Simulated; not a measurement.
# LiFeAs: reading a single point

```yaml
crystal:
  lattice:
    - [3.75287, -0.00769, 0.02803]
    - [-0.00769, 3.81325, 0.01920]
    - [0.04713, 0.03229, 6.34284]
  atoms:
    - { symbol: Fe, position: [0.95063, 0.03927, 0.96887] }
    - { symbol: Fe, position: [0.43997, 0.47479, 0.98789] }
    - { symbol: Li, position: [0.44614, 0.99827, 0.75402] }
    - { symbol: Li, position: [0.01356, 0.48574, 0.21248] }
    - { symbol: As, position: [0.51931, 0.99135, 0.25693] }
    - { symbol: As, position: [0.97212, 0.51923, 0.75224] }
```

Method: PBEsol, with U_eff = 6.5 eV on Fe d (all-electron-ortho-atomic projectors), spin-orbit coupling; PAW, plane waves to 420 eV, 5×5×3 (shifted by 0, 0.5, 0.5 steps) mesh, methfessel-paxton occupations (width 0.0767 eV), atoms fixed.

Magnetic state (reached from a saved solution, and it need not be the lowest): Fe1 along (0.10, 0.86, 0.50), Fe2 along (-0.10, -0.88, -0.47).

Charges: Bader charges in e: Li +0.83, Fe +0.03, As -0.85. In the mean Li gives up most and As takes most.
Moments: Fe1 2.82, Fe2 2.89 μB of spin moment in Bader basins; net size 0.18 μB a cell.
At the Fermi level: It is a metal, with about 1.8 states/eV a cell as the mean within 0.25 eV of the Fermi level, mostly As p (65 %) and Fe d (24 %).
Forces: The largest is on Fe1 (and as large on other atoms): 2.56 eV/Å, components (0.03, -2.08, 1.50). It makes 177° with the line to a nearest neighbour, As6 at 2.28 Å, pointing away from it.
Stress: The pressure is 15.9 GPa (compression positive), so with the atoms held at these fractions the cell would first expand; the forces are large, so a full relaxation may end otherwise. The principal stresses 10.5, 15.7, 21.4 GPa differ, so its shape would change too.

Origin: a strained cell with displaced atoms, so it need not be a known compound. Caveats: the k mesh is coarse if the cell is a metal; atoms or cell far from equilibrium; the SCF threshold is loose for a stress.

The run behind this (6 atoms in its input) needed 4 min of wall time on 2 threads (processor not recorded). The program was a development build.
